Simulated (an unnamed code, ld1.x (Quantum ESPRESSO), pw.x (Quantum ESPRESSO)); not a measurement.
## Ca: does the TM potential hold in the solid?

Ca (Z = 20), norm-conserving Troullier–Martins (Kleinman–Bylander form), made with ld1.x (Quantum ESPRESSO) 7.5 (PBE, scalar-relativistic). Core [Ar], reference 3d0 4s1 4p1. Waves: 4s (bound): rc 3.15 bohr; 4p (bound): rc 4.05 bohr; 3d (bound, empty): rc 2.40 bohr. Local part: all-electron potential smoothed inside 3.30 bohr (lloc = -2). Core correction: Bessel-smoothed model core inside 1.25 bohr.

Crystal test: bcc Ca in pw.x 7.5, no spin, 11³ k-points, Fermi–Dirac smearing 0.01 Ry, cutoffs 50/200 Ry. The reference is all-electron LAPW (unnamed code) with the same functional, mesh and smearing; V0 and B0 come from Birch–Murnaghan fits to the pressures at five volumes. Errors are pseudo minus all-electron; Δ is the rms difference of the E(V) curves that follow from these fits, minima aligned, over ±6 % about the mean V0. Mesh and smearing are coarse, so the numbers serve the comparison and aren't converged zero-temperature values; the lattice is a test structure that the element need not adopt.

```
V (Å³/atom)  P all-electron (GPa)  P pseudo (GPa)
     40.073                  0.96            1.35
     41.127                  0.46            0.79
     42.182                  0.00            0.29
     43.237                 -0.40           -0.16
     44.291                 -0.77           -0.56
```

All-electron: a0 = 4.386 Å (V0 = 42.19 Å³/atom), B0 = 17.2 GPa.

Pseudopotential: mean pressure error (GPa): +0.30; a0 (Å): 4.409; a0 error (%): +0.52; B0 error (%): +5.0; Δ (meV/atom): 2.6. The largest radius (4.05 bohr) exceeds half the bond length (3.59 bohr), so the spheres overlap, which is one possible source of error among others. This is a poor potential for the solid.

Task: At the middle volume, how do free energy and pressure move when the wave cutoff is lowered (ecutrho kept at four times it)?

Result:

```csv
cutoff (Ry),shift of F (meV/atom),shift of P (GPa)
22,+168.9,-0.99
30,+24.0,-0.45
40,+0.4,-0.02
```

The run at the middle volume (56 k-points, 7 iterations) took about 9.8 s on one core of a shared host (Neoverse-V1, 32 threads, 247 GiB, load 10).
